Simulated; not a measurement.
In3GaN4 as one 8-atom ordering (Pm) on the wurtzite lattice, relaxed with r2SCAN. The symmetry is Pm (No. 6, monoclinic); a = 5.590 Å, b = 3.447 Å, c = 6.003 Å, β = 90.1° in the conventional setting, 14.46 Å³ an atom. Ga is surrounded by 4 N at 1.95–2.03 Å; In is surrounded by 4 N at 2.15–2.21 Å; In is surrounded by 4 N at 2.13–2.19 Å; In is surrounded by 4 N at 2.12–2.16 Å; N is surrounded by 1 Ga at 1.95 Å and 3 In at 2.14 Å; N is surrounded by 4 In at 2.12–2.15 Å; N is surrounded by 2 Ga at 2.03 Å and 2 In at 2.19–2.21 Å; N is surrounded by 1 Ga at 1.96 Å and 3 In at 2.16 Å.

```
Ga In N
1.0
     5.59035    0.00000   -0.00451
     0.00000    3.44710    0.00000
    -0.00479    0.00000    6.00319
Ga In N
1 3 4
Direct
  0.00005 0.00000 0.66467
  0.00191 0.50000 0.16559
  0.50218 0.50000 0.82687
  0.50141 0.00000 0.34097
  0.65190 0.00000 0.66863
  0.61715 0.50000 0.16460
  0.11039 0.50000 0.81258
  0.11500 0.00000 0.35608
```

The questions ask for values computed with an electronic-structure code on this geometry. Values at 0 K without nuclear motion; no magnetic order is allowed, and the phase may be a hypothetical one.

Given (6×8×4 mesh): The r2SCAN gap is direct at Γ: 0.34 eV.

Task: How does the gap change from r2SCAN to PBE (6×8×4)?

Result: With PBE the gap is 0.05 eV and direct, at Γ. (With 0.02 eV of smearing so small a gap leaves both edges partly filled, and it could close between the points sampled.) The gap differs by -0.29 eV from r2SCAN's.

Task: How does the gap change from r2SCAN to PBE+SOC (6×8×4)?

Result: The PBE+SOC gap is direct at Γ: 0.05 eV. (With 0.02 eV of smearing so small a gap leaves both edges partly filled, and it could close between the points sampled.) Spin-orbit coupling itself accounts for +0.002 eV. The gap differs by -0.29 eV from r2SCAN's.

Task: What does HSE06 give for the gap (4×4×4 mesh)?

Result: The HSE06 gap is direct at Γ: 1.04 eV. The gap differs by +0.70 eV from r2SCAN's.

Task: What do these levels agree on?

Result: r2SCAN covers 29 % of the step from PBE to HSE06, while HSE06 needs about 5 times r2SCAN's rough cost (on a coarser mesh). Spin-orbit coupling moves the least or the direct gap by up to 0.01 eV, so it can be left out where a tenth of an eV counts. Among these functionals the gap stays direct.

Only the levels marked +SOC include spin-orbit coupling.

Small gaps with spin-orbit coupling can be splittings of inverted bands, not the fundamental gap; semilocal functionals often invert bands that the real crystal keeps in order.

Gaps under 0.1 eV (PBE, PBE+SOC) can't be told from a closed one: the bands may be in normal order or already inverted, which a gap's size doesn't show.

Run times: 6 timed runs behind this (inputs of 8 atoms) needed 17 s to 2.5 min of wall time each (median 55 s), on 4 threads of Arm Neoverse V2. For example: PBE band structure, 17 s; r2SCAN single point, 25 s; PBE relaxation, 52 s; r2SCAN relaxation, 58 s; HSE06 single point, 2.5 min. Launch command: `dft run input.yaml --threads 4 --pin off --max-ram 6451MiB --backend cpu --events-out ev --progress --plain --runs-dir out`. Each time covers all that its run computed. The hosts were shared with other jobs. The program was a development build.
